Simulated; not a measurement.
**Notes on CdAu**

```
CELL_PARAMETERS angstrom
3.22655 -0.03167 -0.00794
-0.03167 3.26837 -0.01667
-0.00794 -0.01667 3.23709
ATOMIC_POSITIONS crystal
Au 0.00070 0.98362 0.01656
Cd 0.47548 0.49641 0.51981
```

The numbers come from plane-wave PAW DFT: r2SCAN, with U_eff = 7.82 eV on Cd d (all-electron-ortho-atomic projectors), no spin polarisation, 500 eV, 6×6×6 (shifted by 0.5, 0.5, 0 steps) k points, cold occupations (width 0.0463 eV). Nothing was relaxed.

What happens at the Fermi level?

It is a metal, with about 0.51 states/eV a cell as the mean within 0.25 eV of the Fermi level.

What do density and ELF say about some of the short contacts?

Au–Cd at 2.75 Å: least valence density 0.31 e/Å³ and ELF 0.18 there. Au–Au at 3.23 Å: least valence density 0.19 e/Å³ and ELF 0.19 there. Cd–Cd at 3.23 Å: least valence density 0.14 e/Å³ and ELF 0.16 there. Both are smooth PAW fields, read partly inside the augmentation spheres.

Which atom feels the largest force, and which way?

The largest is on Au1 (and as large on other atoms): 0.51 eV/Å, components (-0.46, 0.22, 0.06). It makes 146° with the line to a nearest neighbour, Cd2 at 2.75 Å, pointing away from it.

Is the cell too large or too small?

The pressure is 15.2 GPa (compression positive), so with the atoms held at these fractions the cell would first expand. The principal stresses 13.7, 14.9, 17.1 GPa differ, so its shape would change too.

How is the charge shared?

Bader charges in e: Cd +0.57, Au -0.57. In the mean Cd gives up most and Au takes most.

Origin: a cell with some sites substituted, so it need not be a known compound. Caveats: the k mesh is coarse if the cell is a metal; a Hubbard term without moments, so a magnetic state may lie lower; atoms or cell far from equilibrium.

Cost: the run behind this (2 atoms in its input) needed 44 s (wall time) on 2 threads (processor not recorded). The program was a development build.
